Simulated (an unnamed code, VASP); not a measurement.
# GaHN (zigzag GaN ribbon N=2 H edges): VASP beside the unnamed code, part 2 of 2

Aim: how closely do two programs agree when they are given the same cell, functional and k mesh? The cell is taken from a series of runs on this material, whose earlier steps may have relaxed, scaled, displaced or heated it; both programs get it as it stands. Other levels of theory on this material are compared in a session of their own.

VASP 6.6.1 and the unnamed code.

So far: The starting structure; the unnamed code: single point, r2SCAN; VASP: single point, r2SCAN; Side by side.

**5. VASP: single point, PBE, spin-orbit coupling**

Level of this step: PBE, spin-orbit coupling; plane waves and PAW (H, Ga_d, N) (VASP).

A single point takes one fixed geometry, so differences don't come from the geometry; what else differs is listed under the comparison.

Contents of INCAR:

```
SYSTEM = GaHN
PREC = Accurate
ENCUT = 520
EDIFF = 1E-06
NELM = 200
ISMEAR = -1
SIGMA = 0.05
LREAL = .FALSE.
ALGO = Normal
GGA = PE
LNONCOLLINEAR = .TRUE.
MAGMOM = 0 0 0 0 0 0 0 0 0 0 0 0 0 0 0 0 0 0
NBANDS = 50
GGA_COMPAT = .FALSE.
LASPH = .TRUE.
LSORBIT = .TRUE.
LORBIT = 11
LWAVE = .FALSE.
LCHARG = .FALSE.
ISIF = 2
EFERMI = MIDGAP
KPAR = 2
```

Contents of POSCAR:

```
GaHN
1.0
   13.2500000000      0.0000000000      0.0000000000
    0.0000000000      7.0000000000      0.0000000000
    0.0000000000      0.0000000000      3.2177285074
H Ga N
2 2 2
Direct
    0.2630222520      0.5000000000      0.0000000000
    0.7338611470      0.5000000000      0.0000000000
    0.3804915290      0.5000000000      0.0000000000
    0.5912877690      0.5000000000      0.5000000000
    0.6571011280      0.5000000000      0.0000000000
    0.4512173080      0.5000000000      0.5000000000
```

Contents of KPOINTS:

```
Automatic mesh
0
Gamma
1 1 16
0 0 0
```

Potentials, in the order of the species: H, Ga_d and N (PBE family, release 64).

The run is started by

```sh
$ mpirun -np 2 vasp_ncl
```

Numbers of over 12 decimals in the logs are rounded to 6 here.

Output:

```text
[banner, memory and clock lines left out]
running    2 mpi-ranks, on    1 nodes
[...]
LDA part: xc-table for (Slater+PW92), standard interpolation
 POSCAR, INCAR and KPOINTS ok, starting setup
[...]
entering main loop
       N       E                     dE             d eps       ncg     rms          rms(c)
DAV:   1     0.301996225003E+03    0.30200E+03   -0.16398E+04  1004   0.141E+03
DAV:   2     0.288020910408E+02   -0.27319E+03   -0.26111E+03  1150   0.334E+02
DAV:   3    -0.315631899963E+02   -0.60365E+02   -0.59786E+02  1162   0.152E+02
DAV:   4    -0.360322658550E+02   -0.44691E+01   -0.44417E+01  1232   0.471E+01
[...]
DAV:  24    -0.295825113184E+02   -0.22338E-05   -0.29194E-07   658   0.450E-03    0.446E-04
DAV:  25    -0.295825123495E+02   -0.10311E-05   -0.15170E-07   670   0.350E-03    0.351E-04
DAV:  26    -0.295825125895E+02   -0.23993E-06   -0.49287E-08   732   0.185E-03
   1 F= -.29582513E+02 E0= -.29582513E+02  d E =-.478552E-13  mag=     0.0000    -0.0000    -0.0000
```

Parts of OUTCAR (step 5):

```text
  Total       -0.1563526      0.2214005     -0.1793943      0.0000000      0.0000000      0.0000000
  in kB       -0.8393680      1.1885731     -0.9630658      0.0000000      0.0000000      0.0000000
  external PRESSURE =      -0.2046202 kB  Pullay stress =       0.0000000 kB

 POSITION                                       TOTAL-FORCE (eV/Angst)
 -----------------------------------------------------------------------------------
      3.48504      3.50000      0.00000         0.024563      0.000000      0.000000
      9.72366      3.50000      0.00000         0.002453      0.000000      0.000000
      5.04151      3.50000      0.00000        -0.010799      0.000000      0.000000
      7.83456      3.50000      1.60886         0.008180      0.000000      0.000000
      8.70659      3.50000      0.00000        -0.024086      0.000000      0.000000
      5.97863      3.50000      1.60886        -0.000311      0.000000      0.000000
 -----------------------------------------------------------------------------------
    total drift:                                0.000404      0.000000      0.000000

  FREE ENERGIE OF THE ION-ELECTRON SYSTEM (eV)
  ---------------------------------------------------
  free  energy   TOTEN  =       -29.5825125895 eV

  energy  without entropy=      -29.5825125895  energy(sigma->0) =      -29.58251259

 magnetization (x)
# of ion       s       p       d       tot
------------------------------------------
    1        0.000   0.000   0.000   0.000
    2        0.000   0.000   0.000   0.000
    3        0.000   0.000   0.000   0.000
    4        0.000   0.000   0.000   0.000
    5        0.000   0.000   0.000   0.000
    6        0.000   0.000   0.000   0.000
--------------------------------------------------
tot          0.000   0.000   0.000   0.000

 magnetization (y)
# of ion       s       p       d       tot
------------------------------------------
    1        0.000   0.000   0.000   0.000
    2        0.000   0.000   0.000   0.000
    3        0.000   0.000   0.000   0.000
    4        0.000   0.000   0.000   0.000
    5        0.000   0.000   0.000   0.000
    6        0.000   0.000   0.000   0.000
--------------------------------------------------
tot          0.000   0.000   0.000   0.000

 magnetization (z)
# of ion       s       p       d       tot
------------------------------------------
    1        0.000   0.000   0.000   0.000
    2        0.000   0.000   0.000   0.000
    3        0.000   0.000   0.000   0.000
    4        0.000   0.000   0.000   0.000
    5        0.000   0.000   0.000   0.000
    6        0.000   0.000   0.000   0.000
--------------------------------------------------
tot          0.000   0.000   0.000   0.000

[... 3 further parts left out ...]
[key lines of the parts left out:]
E-fermi :  -2.1895
```

**6. The unnamed code: single point, PBE, spin-orbit coupling**

The same cell, functional, mesh and smearing now go to the unnamed code, which takes its cutoff from its data sets.

The cell is taken from a series of runs on this material, whose earlier steps may have relaxed, scaled, displaced or heated it; both programs get it as it stands.

Contents of input.yaml:

```yaml
crystal:
  lattice:
    - [13.25, 0.0, 0.0]
    - [0.0, 7.0, 0.0]
    - [0.0, 0.0, 3.2177285074]
  atoms:
    - { symbol: H, position: [0.263022252, 0.5, 0.0] }
    - { symbol: Ga, position: [0.380491529, 0.5, 0.0] }
    - { symbol: "N", position: [0.657101128, 0.5, 0.0] }
    - { symbol: H, position: [0.733861147, 0.5, 0.0] }
    - { symbol: "N", position: [0.451217308, 0.5, 0.5] }
    - { symbol: Ga, position: [0.591287769, 0.5, 0.5] }
kpoints:
  mp_grid: { grid: [1, 1, 16] }
  band_path: { path: ["Γ", Z], npoints: 50 }
scf:
  occupations: { method: fermi_dirac, width: 0.05 }
hamiltonian:
  xc: pbe
  pseudopotentials: { kind: paw_fr }
magnetization:
  noncollinear: true
  spin_orbit: true
```

The run is started by

```sh
$ dft run input.yaml --threads 8 --pin off --max-ram 16384MiB --backend cpu --events-out ev --progress --plain --runs-dir out
```

Output:

```text
[...]
non-collinear run that drives no moment, with spin-orbit: no starting moment large enough to seed its density (crystal.atoms[].spin), no starting occupations that ask for one, no magnetisation constraint and no magnetic field, so the semilocal B_xc is pinned to zero
Crystal: 6 atoms, lattice volume = 298.444 Å³
Basis set: ecut = 420 eV, 5845 PW (Γ)
[...]
k-point 0: bands = [... 34 lower, -3.8844, -3.8844, -3.7849, -3.7849, 0.0216, 0.0216, 1.1978, 1.1978, ... 8 higher]
  k-point 1: bands = [... 34 lower, -3.9551, -3.9245, -3.8510, -3.8500, 0.1527, 0.1566, 1.2981, 1.3031, ... 8 higher]
  k-point 2: bands = [... 34 lower, -4.1555, -4.1345, -3.7539, -3.7516, 0.4760, 0.4796, 1.5184, 1.5211, ... 8 higher]
  k-point 8: bands = [... 34 lower, -3.3532, -3.3532, -3.0409, -3.0409, 1.3120, 1.3120, 2.2222, 2.2222, ... 8 higher]
[key lines of the parts left out:]
SCF converged after 10 iterations
Magnetization: |M| = 0.0000 μB,  M = (+0.0000, +0.0000, +0.0000) μB
Free energy (F): -8366.201551 eV
Fermi energy:    -1.478258 eV
```

Wall time 6 s (8 threads of AMD EPYC 9R45 (Zen 5), shared host); peak memory 2.3 GiB.

**7. Side by side**

What differs besides the data sets and the points named for the pairs above, as far as they apply: spin-orbit coupling enters by fully relativistic files in the unnamed code and inside the spheres in VASP; the cutoff is 420 eV in the unnamed code and 520 eV in VASP. Total energies have different zeros and are not compared.

Compared:

```
              quantity  unnamed  VASP  difference
gap on the k mesh (eV)   3.055  3.058      -0.003
```

A gap on the mesh is an upper bound, since the band edges may lie between its points.

**8. Outcome**

- difference in gap on the k mesh (single point, r2SCAN): -0.0086 eV
- difference in gap on the k mesh (single point, PBE, spin-orbit coupling): -0.0029 eV

In words: The difference in gap on the k mesh is -0.0086 eV (single point, r2SCAN), within the 0.08 eV picked in this series as the mark of a large difference. 6 further pairs of this series are not shown here. How closely two codes agree says nothing of how well the functional describes the real material.

[Lines on the potential files, build, host, timing and source positions are cut from VASP's logs without a mark.]

[Logs are printed without paths, hosts, clocks, repeated set-up lines and the standing remarks that a program may print on its own settings, such as how far it seeks lower states.]

[Hosts, paths, dates, database ids (printed as entryN), source tags and the programs' standing remarks are cut or masked in the printed files.]

[VASP runs that did not converge can be left out without a line of their own.]
